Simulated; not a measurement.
## Stack of H-GaAs-Cl chair under honeycomb GaP, unshifted in a perpendicular field

What dipole does a perpendicular field induce in the stack of H-GaAs-Cl chair under honeycomb GaP, unshifted, and does the gap follow? A positive field points along +c.

Main program and level: unnamed code; plane-wave DFT, PBEsol-D3(BJ), built-in PAW, in the first sound run; inputs show where later runs differ.

Report form: the programs' logs are mostly left out.

## 1. The starting structure

The cell holds 6 atoms: 1 Cl, 1 As, 2 Ga, 1 H and 1 P. Cell: a = 3.938 Å, b = 3.938 Å, c = 46.393 Å, α = 90.0°, β = 90.0°, γ = 120.0°. Regions: layer 1: H-GaAs-Cl chair, 4 atoms (1 Cl, 1 As, 1 Ga and 1 H); layer 2: honeycomb GaP, 2 atoms (1 P and 1 Ga). Vacuum lies along c.

## 2. Relaxing the slab

The starting cell is a guess, so the in-plane lattice and the atoms are relaxed first, with the slab cut off from its images along the normal.

The input, input.yaml:

```yaml
crystal:
  lattice:
    - [3.93825, 0.0, 0.0]
    - [-1.969125, 3.4106245465, 0.0]
    - [0.0, 0.0, 46.3933333358]
  atoms:
    - { symbol: Cl, position: [0.6666666667, 0.3333333333, 0.4170857882] }
    - { symbol: As, position: [0.6666666667, 0.3333333333, 0.4647219428] }
    - { symbol: Ga, position: [0.3333333333, 0.6666666667, 0.4820376491] }
    - { symbol: H, position: [0.3333333333, 0.6666666667, 0.5150165253] }
    - { symbol: P, position: [0.6666666667, 0.3333333333, 0.5742922834] }
    - { symbol: Ga, position: [0.3333333333, 0.6666666667, 0.5829142118] }
  periodic: [true, true, false]
kpoints:
  mp_grid: { grid: [12, 12, 1] }
hamiltonian:
  xc: pbesol
  dispersion: d3bj
scf:
  occupations: { method: fermi_dirac, width: 0.05 }
  convergence: { dr2_threshold: 1.0e-09 }
relax:
  f_tol: 0.004
  max_steps: 90
  cell: {}
output:
  write_potential: true
  write_density: true
  volumetric_format: npy
```

Run with:

```console
$ dft run input.yaml --threads 4 --pin off --max-ram 6144MiB --backend cpu --events-out ev --progress --plain --runs-dir out
```

It took 2.2 min on 4 threads of Arm Neoverse V2, shared host; peak memory 1.1 GiB; 8.4 min of CPU time.

Relaxation path:

```tsv
step	energy less that of the first step (eV)	largest force component (eV/Å)	volume (Å³)
1	0.0000	0.6911	623.15
2	-0.0617	0.1683	617.70
3	-0.0838	0.0864	614.29
4	-0.0900	0.0596	617.05
5	-0.0939	0.0545	619.30
6	-0.1031	0.1101	621.08
7	-0.1459	0.1748	621.83
8	-0.1395	0.3686	620.13
9	-0.1597	0.1069	614.53
10	-0.1629	0.1146	613.78
11	-0.1629	0.0955	613.11
12	-0.1635	0.0126	614.20
13	-0.1635	0.0017	614.21
14*	-0.1631	0.0017	614.21
```

Relaxation steps marked * repeat the geometry before them on a plane-wave basis chosen anew for their cell, so energy and pressure can jump there. Relaxation step 8 was tried and not accepted.

Forces are held to the 6 operations that the run works with; a distortion that breaks them can't arise in this run.

```tsv
cell as run	before	after	change
a (Å)	3.938	3.910	-0.7 %
b (Å)	3.938	3.910	-0.7 %
```

The atoms that moved most (Å, along periodic axes as changes of fractional coordinates times the final cell, across vacuum about the mean position):

```tsv
atom	dx	dy	dz	length
Ga6	0.000	0.000	-0.836	0.836
H4	0.000	0.000	0.245	0.245
Cl1	0.000	0.000	0.229	0.229
Ga3	0.000	0.000	0.190	0.190
As2	0.000	0.000	0.187	0.187
P5	0.000	0.000	-0.014	0.014
```

The relaxed structure:

```xyz
6
Lattice="3.9099 0.0000 0.0000 -1.9550 3.3861 0.0000 0.0000 0.0000 46.3933" Properties=species:S:1:pos:R:3
Cl    1.9550    1.1287   19.5790
As    1.9550    1.1287   21.7470
Ga    0.0000    2.2574   22.5532
H     0.0000    2.2574   24.1380
P     1.9550    1.1287   26.6292
Ga    0.0000    2.2574   26.2070
```

The lattice constant a goes from 3.938 to 3.910 Å.

## 3. Atoms held, field 0

A sawtooth potential applies the field, turning back in the middle of the vacuum. With the dipole correction the typed value is the field outside the slab. The induced dipole is small, so the SCF threshold is tight.

The cell differs from the one that the last finished run ended in (c 46.393 → 25.050 Å).

The input, input.yaml:

```yaml
crystal:
  lattice:
    - [3.9099016816, 0.0, 0.0]
    - [-1.9549508408, 3.3860741826, 0.0]
    - [0.0, 0.0, 25.0501548864]
  atoms:
    - { symbol: Cl, position: [0.6666666667, 0.3333333333, 0.3592792157] }
    - { symbol: As, position: [0.6666666667, 0.3333333333, 0.4458236931] }
    - { symbol: Ga, position: [0.3333333333, 0.6666666667, 0.4780088705] }
    - { symbol: H, position: [0.3333333333, 0.6666666667, 0.5412740073] }
    - { symbol: P, position: [0.6666666667, 0.3333333333, 0.6407207843] }
    - { symbol: Ga, position: [0.3333333333, 0.6666666667, 0.6238700511] }
kpoints:
  mp_grid: { grid: [12, 12, 1] }
  band_path:
    path: [[0, 0, 0], [0.5, 0, 0], [0.33333333, 0.33333333, 0], [0, 0, 0]]
    npoints: 16
hamiltonian:
  xc: pbesol
  dispersion: d3bj
scf:
  occupations: { method: fermi_dirac, width: 0.05 }
  convergence: { dr2_threshold: 1.0e-10 }
efield:
  axis: 3
  dipole_correction: true
  ramp_position: 0.97
  ramp_width: 0.06
  amplitude: 0
output:
  dos: { projected: true, e_range: [-6, 5] }
  bader: true
  write_potential: true
  write_density: true
  volumetric_format: npy
  elf: true
```

Run time: 25 s. Hardware: 4 threads; peak memory 0.81 GiB.

This step gave:

* dipole along the normal: -0.06921 e·Å
* gap along the path: 0.8863 eV
* smallest direct gap along the path: 1.195 eV
* step between the vacuum levels: 0.9460 eV
* ionisation energy, upper face: 5.995 eV
* electron affinity, upper face: 5.109 eV
* ionisation energy, lower face: 5.049 eV
* gap, the smaller of path and mesh: 0.8863 eV

Running mean over a fixed 2.6 Å (it still follows the layers) of the planar mean; the ramp of the sawtooth is left out. Table of electron's electrostatic potential energy less the Fermi level by z:

```tsv
z (Å)	electron's electrostatic potential energy less the Fermi level (eV)
3.5	4.59
4.0	4.59
4.5	4.59
5.0	4.59
5.5	4.58
6.0	4.58
6.5	4.53
7.0	4.26
7.5	3.16
8.0	1.60
8.5	0.607
9.0	-0.0409
9.5	-1.18
10.0	-1.99
10.5	-2.74
11.0	-3.62
11.5	-4.30
12.0	-3.78
12.5	-2.78
13.0	-0.930
13.5	0.931
14.0	1.18
14.5	-0.652
15.0	-3.12
15.5	-4.37
16.0	-4.37
16.5	-3.31
17.0	-0.971
17.5	2.30
18.0	4.57
18.5	5.30
19.0	5.47
19.5	5.52
20.0	5.53
20.5	5.53
21.0	5.53
21.5	5.53
```

The density of states has structure finer than the step of the table below, so its rows give means over 0.2 eV, whole bins alone (the curve runs from -6 to 2.41 eV). Peaks (eV: height): -5.83: 10.7, -5.04: 6.13, -3.63: 10.6, -1.62: 6.94, 0.89: 9.82, 0.97: 10.3, 1.94: 5.42.

Density of states against energy, zero at the Fermi level of the run, which the smearing sets inside the gap; means over each step:

energy (eV), density of states (states/eV a cell) and a bar:
```
     -5.8        5.0 ############################
     -5.6        1.8 ##########
     -5.4        2.2 ############
     -5.2        2.4 ##############
     -5.0        3.1 #################
     -4.8        2.4 #############
     -4.6        3.6 #####################
     -4.4        3.5 ####################
     -4.2        2.9 ################
     -4.0        2.0 ###########
     -3.8        2.4 #############
     -3.6        5.3 ##############################
     -3.4        2.9 ################
     -3.2        3.1 #################
     -3.0        2.5 ##############
     -2.8        2.4 ##############
     -2.6        2.9 #################
     -2.4        3.1 ##################
     -2.2        2.6 ###############
     -2.0        1.7 ##########
     -1.8        1.4 ########
     -1.6        2.5 ##############
     -1.4        2.2 ############
     -1.2        1.9 ###########
     -1.0        1.8 ##########
     -0.8        2.6 ###############
     -0.6        2.3 #############
     -0.4        0.2 #
     -0.2        0.0 
      0.0        0.0 
      0.2        0.0 
      0.4        0.0 
      0.6        1.5 ########
      0.8        4.4 #########################
      1.0        4.1 #######################
      1.2        0.3 ##
      1.4        1.2 #######
      1.6        1.8 ##########
      1.8        2.4 ##############
      2.0        3.3 ###################
      2.2        2.2 ############
```

Projected DOS per atom over height of the atomic layer and energy from the Fermi level. Layers: Cl As Ga H GaP from below.

Values in states/eV, 22 rows by 5 columns, each cell a mean:
```
0.07 0.38 0.46 0.01 0.54
0.10 0.62 0.86 0.02 0.50
0.09 0.50 0.51 0.02 0.08
0.45 0.72 0.26 0.14 0.12
0.79 1.24 0.68 0.18 0.19
0.02 0.03 0.04 0.00 0.01
0.00 0.00 0.00 0.00 0.00
0.01 0.01 0.02 0.00 0.33
0.03 0.05 0.08 0.03 1.08
0.08 0.12 0.12 0.03 0.82
0.19 0.34 0.19 0.02 0.60
0.24 0.34 0.19 0.00 0.46
0.63 0.55 0.39 0.01 0.69
0.80 0.40 0.37 0.03 0.49
1.10 0.28 0.36 0.15 0.47
1.91 0.33 0.48 0.48 0.49
1.16 0.37 0.11 0.02 0.27
1.61 0.80 0.31 0.07 0.16
1.42 0.53 0.48 0.27 0.22
1.19 0.67 0.50 0.39 0.23
0.63 0.64 0.30 0.13 0.17
1.67 1.13 0.43 0.07 0.26
```
Columns: height of the atomic layer (Å) from 9 to 15.8 (not evenly spaced); rows upwards: energy from the Fermi level (eV) from -5.96 to 2.41.

The electronic bands at the labelled points (eV, zero at the Fermi level of the run, which the smearing sets inside the gap):

```tsv
point	band 24	band 25	band 26	band 27	band 28	band 29	band 30	band 31
Γ	-1.27	-1.27	-0.78	-0.78	0.42	0.77	1.83	3.45
halfway	-3.24	-1.99	-1.62	-1.39	0.85	1.58	2.42	3.86
M	-3.65	-2.45	-2.21	-0.72	0.47	1.36	1.68	2.43
halfway	-3.63	-3.17	-3.03	-0.59	0.90	1.93	2.82	3.50
K	-3.93	-3.58	-3.32	-0.46	1.15	1.82	3.12	5.12
halfway	-3.29	-2.52	-2.26	-1.22	0.94	2.68	3.28	3.61
Γ	-1.27	-1.27	-0.78	-0.78	0.42	0.77	1.83	3.45
```

Valence density in the ca plane at fractional y = 0.333, with atoms of Cl and As and P within 0.2 Å of it. It is the smooth field of the valence electrons, not physical close to the nuclei.

Ten steps, logarithmic in the rise over the least value, from '0' (0 e/Å³) to '9' (22 e/Å³), each cell a mean:
```
00000000000000000122211122221000000012221100
00000000000000001244432245531000000112322210
00000000000000001343443379842000000122112210
00000000000000001343443479952000000122112210
00000000000000001244432256531000000112222210
00000000000000000122221122221000000012222100
00000000000000000001100011111000000011111000
00000000000000000000000001111000000011110000
00000000000000000000000001111000000011110000
00000000000000000000000011111000000011111000
```
Columns run along c (16.0 Å, from fractional 0.08 to 0.72 of the cell), rows up along a (3.9 Å). Atoms in or near the plane, at fractional coordinates: Cl at (0.36, 0.67), As at (0.45, 0.67), P at (0.64, 0.67).

Electrostatic potential energy in the ca plane at fractional y = 0.333, with atoms of Cl and As and P within 0.2 Å of it. With pseudopotentials it is smooth inside the atoms' cores, unlike the true potential.

Ten even steps from '0' (-46 eV) to '9' (4 eV), each cell a mean:
```
99999999999999888998767889999999987789999999
99999999999997423686565689999999842258999999
99999999999985000365898578999999600027999999
99999999999985000365899578999999600017999999
99999999999997312676576589999999741158999999
99999999999999878888666889999999887789999999
99999999999999999999888889999999988899999999
99999999999999999999988888999999888899999999
99999999999999999999988888999999888899999999
99999999999999999999888889999999988899999999
```
Columns run along c (16.0 Å, from fractional 0.14 to 0.78 of the cell; values clipped at the 3rd and 97th percentile), rows up along a (3.9 Å). Atoms in or near the plane, at fractional coordinates: Cl at (0.36, 0.67), As at (0.45, 0.67), P at (0.64, 0.67).

ELF in the ca plane at fractional y = 0.333, with atoms of Cl and As and P within 0.2 Å of it. It is the smooth field of the valence electrons, not physical close to the nuclei.

Ten even steps from '0' (0.00) to '9' (0.91), each cell a mean:
```
00000000000000025899863367875210002578888875
00000000000000026999986455675200003688768998
00000000000000036885687532355200015786106999
00000000000000036885587522255200015786006999
00000000000000036999986555675200014688658998
00000000000000025899963367875210002578888876
00000000000000002567631256653222101355665532
00000000000000000001000023332234311233332100
00000000000000000000000023322234311233332100
00000000000000002456521146653222101345555431
```
Columns run along c (16.0 Å, from fractional 0.08 to 0.72 of the cell), rows up along a (3.9 Å). Atoms in or near the plane, at fractional coordinates: Cl at (0.36, 0.67), As at (0.45, 0.67), P at (0.64, 0.67).

The gap is 0.89 eV, with the valence edge 6.00 eV and the conduction edge 5.11 eV under the upper vacuum level.

## 4. Single point, field 0.05 V/Å

Changes to input.yaml since step 3:

```diff
@@ -28,6 +28,4 @@
   ramp_width: 0.06
-  amplitude: 0
+  amplitude: 0.05
 output:
-  dos: { projected: true, e_range: [-6, 5] }
-  bader: true
   write_potential: true
@@ -35,2 +33 @@
   volumetric_format: npy
-  elf: true
```

Run time: 12 s. Hardware: 4 threads; peak memory 0.73 GiB; 45 s of CPU time.

The dipole is -0.0386 e·Å, 0.0306 e·Å from its value without field, and the gap 0.860 eV.

## 5. Single point, field -0.05 V/Å

Changes to input.yaml since step 4:

```diff
@@ -28,3 +28,3 @@
   ramp_width: 0.06
-  amplitude: 0.05
+  amplitude: -0.05
 output:
```

The job ended after 12 s (4 threads; peak memory 0.73 GiB; 45 s of CPU time).

The dipole is -0.0998 e·Å, -0.0306 e·Å from its value without field, and the gap 0.913 eV.

## 6. Single point, field 0.1 V/Å

Changes to input.yaml since step 5:

```diff
@@ -28,3 +28,3 @@
   ramp_width: 0.06
-  amplitude: -0.05
+  amplitude: 0.1
 output:
```

The job ended after 12 s (4 threads; peak memory 0.73 GiB; 45 s of CPU time).

The dipole is -0.00807 e·Å, 0.0611 e·Å from its value without field, and the gap 0.834 eV.

## 7. Single point, field 0.2 V/Å

Changes to input.yaml since step 6:

```diff
@@ -28,3 +28,3 @@
   ramp_width: 0.06
-  amplitude: 0.1
+  amplitude: 0.2
 output:
```

Run time: 12 s. Hardware: 4 threads; peak memory 0.73 GiB.

The dipole is 0.0531 e·Å, 0.122 e·Å from its value without field, and the gap 0.782 eV.

## 8. Single point, field 0.3 V/Å

Changes to input.yaml since step 7:

```diff
@@ -28,4 +28,6 @@
   ramp_width: 0.06
-  amplitude: 0.2
+  amplitude: 0.3
 output:
+  dos: { projected: true, e_range: [-6, 5] }
+  bader: true
   write_potential: true
@@ -33 +35,2 @@
   volumetric_format: npy
+  elf: true
```

Elapsed: 26 s, on 4 threads; peak memory 0.8 GiB.

The dipole is 0.114 e·Å, 0.184 e·Å from its value without field, and the gap 0.732 eV.

## 9. Response, atoms held

This step: plane-wave DFT, PBEsol-D3(BJ), built-in PAW; response to a field along the normal, atoms held.

The dipoles give the slope, and the difference of two potentials shows where the field is screened.

This step gave:

```
equivalent conductor thickness p/(ε₀AE) : 8.356 Å
distance between the outer atoms        : 7.050 Å
```

Dipole of the cell against applied field:

```tsv
applied field (V/Å)	dipole of the cell (e·Å)
-0.050	-0.0998
0.000	-0.0692
0.050	-0.0386
0.100	-0.00807
0.200	0.0531
0.300	0.114
```

Local field over the applied field, running mean. From the potentials at -0.05 and 0.05 V/Å; running mean over 2.5 Å. Local field over applied field against z:

z (Å), local field over applied field and a bar:
```
      4.5      1.000 ##############################
      5.0      0.999 ##############################
      5.5      0.997 ##############################
      6.0      0.990 ##############################
      6.5      0.966 #############################
      7.0      0.896 ###########################
      7.5      0.760 ######################
      8.0      0.593 #################
      8.5      0.431 ############
      9.0      0.291 #######
      9.5      0.199 ####
     10.0      0.149 ###
     10.5      0.115 #
     11.0      0.098 #
     11.5      0.095 #
     12.0      0.083 
     12.5      0.100 #
     13.0      0.143 ##
     13.5      0.159 ###
     14.0      0.135 ##
     14.5      0.113 #
     15.0      0.093 #
     15.5      0.070 
     16.0      0.103 #
     16.5      0.221 #####
     17.0      0.385 ##########
     17.5      0.564 ################
     18.0      0.743 ######################
     18.5      0.877 ##########################
     19.0      0.950 ############################
     19.5      0.982 #############################
     20.0      0.994 ##############################
     20.5      0.998 ##############################
     21.0      0.999 ##############################
```

The induced electron density oscillates, so the rows of the table below give means over windows of 0.5 Å about each position, cut where the curve ends. Its maxima inside the range that stand out by 2 % of the span (Å: e/Å³ per V/Å): 8.21: 0.00422, 9.46: 4.1e-4, 10.86: 0.00215, 12.80: 6.3e-4, 14.75: 0.00144, 16.00: 2.2e-4. Its minima: 9.05: -4.5e-4, 10.02: -7.6e-4, 11.97: -0.0017, 13.64: -9.2e-4, 15.59: -6.2e-4, 17.12: -0.00376.

Electrons, planar mean, per unit field. The induced electron density by z; means over each step:

```tsv
z (Å)	induced electron density (e/Å³ per V/Å)
4.5	6.6e-7
5.0	2.6e-6
5.5	1.0e-5
6.0	3.8e-5
6.5	1.4e-4
7.0	4.9e-4
7.5	0.00156
8.0	0.00347
8.5	0.00336
9.0	1.7e-4
9.5	1.4e-4
10.0	-5.9e-4
10.5	5.9e-4
11.0	0.00177
11.5	-1.9e-4
12.0	-0.00149
12.5	-1.2e-4
13.0	3.5e-4
13.5	-6.7e-4
14.0	-1.5e-4
14.5	0.00110
15.0	9.5e-4
15.5	-3.7e-4
16.0	2.9e-5
16.5	-0.00142
17.0	-0.00350
17.5	-0.00301
18.0	-0.00162
18.5	-6.7e-4
19.0	-2.5e-4
19.5	-8.7e-5
20.0	-2.8e-5
20.5	-8.9e-6
21.0	-3.4e-6
```

The smaller of the gaps on the path and on the k-mesh, counted as 0 under 0.03 eV. Gap against applied field:

```tsv
applied field (V/Å)	gap (eV)
-0.050	0.913
0.000	0.886
0.050	0.860
0.100	0.834
0.200	0.782
0.300	0.732
```

By hand: between -0.05 and 0.05 V/Å the dipole changes by 0.06112 e·Å, a slope of 0.6112 e·Å²/V. A perfect conductor of thickness t has p = ε₀AEt, so t = 180.95 × 0.6112 / 13.239 = 8.35 Å (e/ε₀ = 180.95 V·Å, A in Å²).

The induced dipole is that of a conductor 8.36 Å thick.

## 10. Relaxing in the field, field 0.1 V/Å

This step: plane-wave DFT, PBEsol-D3(BJ), built-in PAW.

Now the atoms may follow the field. A weak field makes forces of meV/Å to tens of meV/Å, so the force tolerance is set well below the usual one.

Changes to input.yaml since step 8:

```diff
@@ -14,5 +14,2 @@
   mp_grid: { grid: [12, 12, 1] }
-  band_path:
-    path: [[0, 0, 0], [0.5, 0, 0], [0.33333333, 0.33333333, 0], [0, 0, 0]]
-    npoints: 16
 hamiltonian:
@@ -28,6 +25,7 @@
   ramp_width: 0.06
-  amplitude: 0.3
+  amplitude: 0.1
+relax:
+  f_tol: 0.001
+  max_steps: 60
 output:
-  dos: { projected: true, e_range: [-6, 5] }
-  bader: true
   write_potential: true
@@ -35,2 +33 @@
   volumetric_format: npy
-  elf: true
```

It took 20 s on 4 threads; peak memory 0.7 GiB; 75 s of CPU time.

Relaxation path:

```tsv
step	energy less that of the first step (eV)	largest force component (eV/Å)
1	0.0000	0.0374
2	-0.0001	0.0114
3	-0.0001	0.0031
4	-0.0001	0.0010
5	-0.0001	0.0003
```

The run keeps the 6 symmetry operations that it works with, so distortions that break them were not tested.

Final coordinates:

```xyz
6
Lattice="3.9099 0.0000 0.0000 -1.9550 3.3861 0.0000 0.0000 0.0000 25.0502" Properties=species:S:1:pos:R:3
Cl    1.9550    1.1287    8.9967
As    1.9550    1.1287   11.1668
Ga    0.0000    2.2574   11.9737
H     0.0000    2.2574   13.5578
P     1.9550    1.1287   16.0489
Ga    0.0000    2.2574   15.6354
```

This step gave:

```yaml
dipole_along_the_normal: -0.005743 e·Å
```

The relaxation took 5 steps and lowered the energy by 1.2e-4 eV; the largest force on the free atoms ends at 2.6e-4 eV/Å.

The dipole is -0.00574 e·Å, 0.0635 e·Å from its value without field, and the gap on the mesh 0.851 eV.

[end of part 1 of 2]

[Logs are printed without paths, hosts, clocks, repeated set-up lines and the standing remarks that a program may print on its own settings, such as how far it seeks lower states.]

[Hosts, paths, dates, database ids (printed as entryN), source tags and the programs' standing remarks are cut or masked in the printed files.]

[Maps of the electrostatic potential energy from the program leave out the sawtooth potential of an applied field or a dipole correction, so their vacuum need not be flat; planar profiles and work functions include it.]

[The density of states shown here was stored with 400 of the rows of the run's finer table, so its peaks can read low, often by over a quarter, or be missed, and its means over a window can be off by a tenth or more.]
